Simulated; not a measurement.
## LaTl₃: energy above zero pressure cell and pressure as volume per atom varies

Plane-wave density functional theory, PAW datasets, Gaussian smearing 0.05 eV: one cell with all forces under 0.002 eV/angstrom; stress (xx yy zz yz xz xy) and pressure positive in compression; spin moments; energy counted from the lowest of this functional's runs near zero pressure. The results are calculated, by an electronic-structure code.

Cell of the first row (space group Pm-3m, No. 221):
```
cell vectors (Å)
   4.7990     0.0000     0.0000
   0.0000     4.7990     0.0000
   0.0000     0.0000     4.7990
atoms (fractions of the cell vectors)
La  0.00000  0.00000  0.00000
Tl  0.00000  0.50000  0.50000
Tl  0.50000  0.50000  0.00000
Tl  0.50000  0.00000  0.50000
```

Settings of every row: functional RPBE; exact exchange fraction 0; fraction rule fixed; exchange screening 0 Å⁻¹; dispersion none; spin treatment none; moment partition spheres; spin axis none; wave cutoff 420 eV; k mesh 6x6x6; SCF start atoms; lower state search light; symmetry use detected.

Atom first moment, atom hubbard u: 0 on all atoms.

Limits: no spin-orbit coupling, which matters for these elements.

```
row  volume per atom (Å³)  energy above zero pressure cell (meV per atom)  pressure (GPa)
  1                27.631                                           47.24            5.38
  2                28.623                                           20.56            3.31
  3                29.501                                            6.74            1.78
  4                30.116                                            1.71            0.86
  5                30.731                                               0            0.05
  6                31.345                                               ?               ?
  7                 31.96                                            5.05           -1.31
```

Question: what energy above zero pressure cell and pressure should row 6 give?

Worked fit of energy above zero pressure cell. Take u = (V_r/V)^(2/3) − 1 with V_r = 29.809 Å³ an atom, which is twice the finite (Eulerian) strain; such expansions in the strain, on which the Birch-Murnaghan equation of state is built, carry the rest volume and the bulk modulus. The shown rows have u = 0.05188, 0.02744, 0.00695, -0.00681, -0.0201, -0.04539. Least squares give energy above zero pressure cell = 3.781 + 364.38 × u + 8867.7 × u² + 4927 × u³ meV per atom; a parabola predicts inner rows, each left out in turn, worse (root mean square 0.18 against 0.0043 meV per atom). All shown rows lie on it to the printed digit. Its lowest point lies at u = -0.0209, or V = 30.77 Å³ an atom, and the curvature there gives the bulk modulus at fixed shape and fractions, B = (4/9)(1 + u)² E″(u)/V = 38 GPa. The withheld row has u = -0.03294, so the fit gives 3.781 + 364.38 × (-0.03294) + 8867.7 × (-0.03294)² + 4927 × (-0.03294)³ = 1.22 meV per atom.

The calculation gave 1.23 meV per atom. The fit lies 0.01 meV per atom (0.021 % of the column's range) below it, one unit of the last digit.

Worked fit of pressure. Take u = (V_r/V)^(2/3) − 1 with V_r = 29.809 Å³ an atom, which is twice the finite (Eulerian) strain; such expansions in the strain, on which the Birch-Murnaghan equation of state is built, carry the rest volume and the bulk modulus. The shown rows have u = 0.05188, 0.02744, 0.00695, -0.00681, -0.0201, -0.04539. Least squares give pressure = 1.307 + 67.3 × u + 214.8 × u² GPa; a straight line predicts inner rows, each left out in turn, worse (root mean square 0.19 against 0.0084 GPa). The rows lie off it by 0.00, -0.01, -0.01, 0.00, 0.01, 0.00. The pressure vanishes at u = -0.0208, or V = 30.76 Å³ an atom, and there the bulk modulus at fixed shape and fractions is B = −V dP/dV = (2/3)(1 + u) dP/du = 38.1 GPa. The withheld row has u = -0.03294, so the fit gives 1.307 + 67.3 × (-0.03294) + 214.8 × (-0.03294)² = -0.68 GPa.

The calculation gave -0.67 GPa. The fit lies 0.01 GPa (0.15 % of the column's range) below it, one unit of the last digit.

Timing: 7 timed runs behind this (RPBE single point; inputs of 4 atoms) took 0.7 to 0.73 s of wall time each (median 0.72 s), on 4 threads of Intel Xeon 6975P-C (Granite Rapids). Launch command: `dft run input.yaml --threads 4 --pin off --max-ram 6144MiB --backend cpu --events-out ev --progress --plain --runs-dir out`. The hosts were shared, and the program was a development build.
